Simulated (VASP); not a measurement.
# GaP: excitons by G0W0 and the Bethe-Salpeter equation

GaP, F-43m (no. 216), 2 atoms in the cell.

| Spin-orbit coupling | First bright excitation (eV) | Direct quasiparticle gap on the mesh (eV) | Direct Kohn-Sham gap on the mesh (eV) |
|---|---|---|---|
| no | 2.60 | 2.77 | 1.82 |
| yes | 2.56 | 2.74 | 1.79 |

Limits: The 4×4×4 mesh is coarse for a spectrum: peaks stand apart that a denser mesh merges, and ε at zero frequency comes out too high; bands, mesh and cutoff of the G0W0 step are small, so absolute energies aren't converged; row 1: the pairs hold 4 valence and 4 conduction bands, and what lies beyond is missing from ε; the run without spin-orbit coupling holds singlets alone, the other one triplet-like states too; the excitation given is the first strong one; on so coarse a mesh the pull between electron and hole comes out too strong, so excitations lie too far below the gap; row 2: the pairs hold 8 valence and 8 conduction bands, and what lies beyond is missing from ε.

## Input of the first row

INCAR.step1:
```
SYSTEM = GaP
PREC     = Accurate       ! precision mode
ENCUT    = 410            ! plane-wave cutoff, eV
ISMEAR   = 0              ! smearing method
SIGMA    = 0.02           ! smearing width, eV
EDIFF    = 1E-8           ! SCF threshold, eV
LASPH    = .TRUE.         ! aspherical terms in the spheres
KPAR     = 4            
LWAVE    = .TRUE.         ! write WAVECAR
LCHARG   = .FALSE.        ! write CHGCAR
```

INCAR.step2, as INCAR.step1 but for:
```
- EDIFF = 1E-8
+ EDIFF = 1E-7
+ ALGO = Exact
+ NELM = 1
+ LOPTICS = .TRUE.
+ ISTART = 1
+ NBANDS = 41
+ NEDOS = 2000
```

INCAR.step3, as INCAR.step2 but for:
```
- EDIFF = 1E-7
- ALGO = Exact
- NELM = 1
- LOPTICS = .TRUE.
- NEDOS = 2000
+ ALGO = EVGW0
+ NELMGW = 1
+ ENCUTGW = 100
+ NOMEGA = 96
+ OMEGAMAX = 20
+ NBANDSGW = 25
+ PRECFOCK = Fast
```

INCAR.step4, as INCAR.step3 but for:
```
- LWAVE = .TRUE.
- ALGO = EVGW0
- NELMGW = 1
- NOMEGA = 96
- OMEGAMAX = 20
- NBANDSGW = 25
+ LWAVE = .FALSE.
+ ALGO = BSE
+ NBANDSO = 4
+ NBANDSV = 4
+ IBSE = 2
+ NBSEEIG = 4
+ ANTIRES = 0
+ OMEGAMAX = 25
+ CSHIFT = 0.15
+ NOMEGA = 1000
```

KPOINTS:
```
k-points
0
Gamma
  4 4 4
```

POSCAR:
```
GaP
1.0
    0.0000000000      2.7252500000      2.7252500000
    2.7252500000      0.0000000000      2.7252500000
    2.7252500000      2.7252500000      0.0000000000
Ga P
1 1
Direct
    0.0000000000      0.0000000000      0.0000000000
    0.7500000000      0.7500000000      0.7500000000
```

Commands (each step's output is kept before the next begins):
```
cat potpaw_PBE.64/Ga_d_GW/POTCAR potpaw_PBE.64/P_GW/POTCAR > POTCAR
cp INCAR.step1 INCAR
mpirun -np 4 vasp_std > vasp.out
cp INCAR.step2 INCAR
mpirun -np 4 vasp_std > vasp.out
cp INCAR.step3 INCAR
mpirun -np 4 vasp_std > vasp.out
cp INCAR.step4 INCAR
mpirun -np 4 vasp_std > vasp.out
```

VASP 6.6.1 took 62 s on 4 cores (Intel Xeon Platinum 8375C @ 2.90GHz (Ice Lake)), a shared host.
